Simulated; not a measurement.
Trial structures of Al₅Cu₃: starts and ends

These are results of an electronic-structure code, DFT PBE, scalar-relativistic, plane waves, PAW, not measurements. All cells share a 420 eV cutoff and Γ-centred k meshes spaced about 0.3 Å⁻¹ or finer (0.25 for metals, 2π included). No spin polarisation in the final relaxations.

Each guess was relaxed in cell and atoms at zero pressure, within the symmetry of its start. Temperature and zero-point effects are left out. Coordination counts all near atoms (those within 1.25 times the shortest distance at each site; a plus sign parts nearer from farther groups; a slash parts the counts of unlike sites).

| guess | made from | start group | V start (Å³/atom) | end group | V end (Å³/atom) | coordination at the end | gap on mesh (eV) | E over the lowest end (meV/atom) |
| --- | --- | --- | --- | --- | --- | --- | --- | --- |
| 1 | a cell proposed by chemical analogy | R-3m | 13.9 | R-3m | 15.4 | Al 4+6/5+6/6+6, Cu 8/8+3 | 0 | 0 |
| 2 | Li3Mg5 type | I4/mmm | 19.4 | I4/mmm | 14.4 | Al 12, Cu 12 | 0 | 121 |
| 3 | Ti3Al5 type | Pmmm | 15.2 | Pmmm | 14.4 | Al 12, Cu 12 | 0 | 113 |
| 4 | a cell proposed by chemical analogy | P4/mmm | 13.9 | ? | ? | ? | ? | ? |
| 5 | Ti3Al5 type | P4/mmm | 15.2 | P4/mmm | 14.4 | Al 12, Cu 12 | 0 | 102 |
| 6 | Zn5Pd3 type | P4/mmm | 13.9 | P4/mmm | 14.3 | Al 12, Cu 12 | 0 | 69 |

Guess 4 as it starts:

```cif
data_structure
_symmetry_space_group_name_H-M 'P4/mmm'
_symmetry_Int_Tables_number 123
_cell_length_a 6.0600
_cell_length_b 6.0600
_cell_length_c 3.0300
_cell_angle_alpha 90.000
_cell_angle_beta 90.000
_cell_angle_gamma 90.000
_cell_volume 111.27
loop_
_atom_site_label
_atom_site_type_symbol
_atom_site_symmetry_multiplicity
_atom_site_Wyckoff_symbol
_atom_site_fract_x
_atom_site_fract_y
_atom_site_fract_z
_atom_site_occupancy
Al1 Al 1 a 0.00000 0.00000 0.00000 1
Al2 Al 4 k 0.75000 0.25000 0.50000 1
Cu1 Cu 1 c 0.50000 0.50000 0.00000 1
Cu2 Cu 2 f 0.50000 0.00000 0.00000 1
```

Question: Fill in the missing row: what does this guess relax into, and where does it rank?

Answer: It ends in Al and Cu ordered on fcc sites, space group P4/mmm (No. 123), with a = 5.522 Å, c = 3.784 Å, 14.4 Å³/atom and no gap. It lies 109 meV/atom over the lowest end, within the noise of guess 5 and within the noise of guess 3. Counting all near atoms, this end has Al 12, Cu 12 and the lowest (guess 1) has Al 4+6/5+6/6+6, Cu 8/8+3.

```cif
data_structure
_symmetry_space_group_name_H-M 'P4/mmm'
_symmetry_Int_Tables_number 123
_cell_length_a 5.5218
_cell_length_b 5.5218
_cell_length_c 3.7836
_cell_angle_alpha 90.000
_cell_angle_beta 90.000
_cell_angle_gamma 90.000
_cell_volume 115.36
loop_
_atom_site_label
_atom_site_type_symbol
_atom_site_symmetry_multiplicity
_atom_site_Wyckoff_symbol
_atom_site_fract_x
_atom_site_fract_y
_atom_site_fract_z
_atom_site_occupancy
Al1 Al 1 a 0.00000 0.00000 0.00000 1
Al2 Al 4 k 0.74545 0.25455 0.50000 1
Cu1 Cu 1 c 0.50000 0.50000 0.00000 1
Cu2 Cu 2 f 0.50000 0.00000 0.00000 1
```

The zero of energy is the elements' standard structures at the same level; no fitted shifts are applied.

Question: Is the lowest end bound against the elements?

Answer: Yes: its formation energy is −0.19 eV/atom. Whether it is stable depends on the other phases of the system, which aren't compared here.

The k mesh leaves some 4 meV/atom of noise in the energy of each metallic cell. Cells relaxed within their symmetry can be saddle points. A lower structure may well exist outside this small set. Some candidate types were left out of the draw beforehand, so a known form may be missing.

Guess 4 starts as a CsCl-like arrangement with surplus Al on part of the Cu sublattice. Its tetragonal symmetry leaves the Bain strain open, and the cell stretches along c and contracts in the plane until the packing is nearly fcc. The lowest end takes another route. Its eightfold Cu, the reduced numbers of near neighbours around Al and its larger volume per atom together suggest a CsCl-derived lattice with ordered vacancies on the Cu sublattice. Such vacancies are a familiar answer to excess Al in B2 aluminides: they avoid Al antisites and limit the number of valence electrons per cell. That, along with strong Al–Cu contacts, probably outweighs the denser packing of the fcc-like ends.

Among those ends, coordination is the same throughout, so the clear advantage of guess 6 probably comes from a more favourable distribution of Al and Cu. All of them remain bound against the elements, so a negative formation energy alone is a weak test here. Because the lowest end is also the least dense, its lead should shrink under pressure.

Run times: 12 of the runs behind this (PBE cell relaxation; inputs of 8 atoms) took 23 s to 4.4 min of wall time each (median 57 s), on one thread of Arm Neoverse V2. Launch command: `dft run input.yaml --threads 1 --pin off --max-ram 2560MiB --backend cpu --events-out ev --progress --plain --runs-dir out`. The hosts were shared, so the times are rough. The program was a development build.
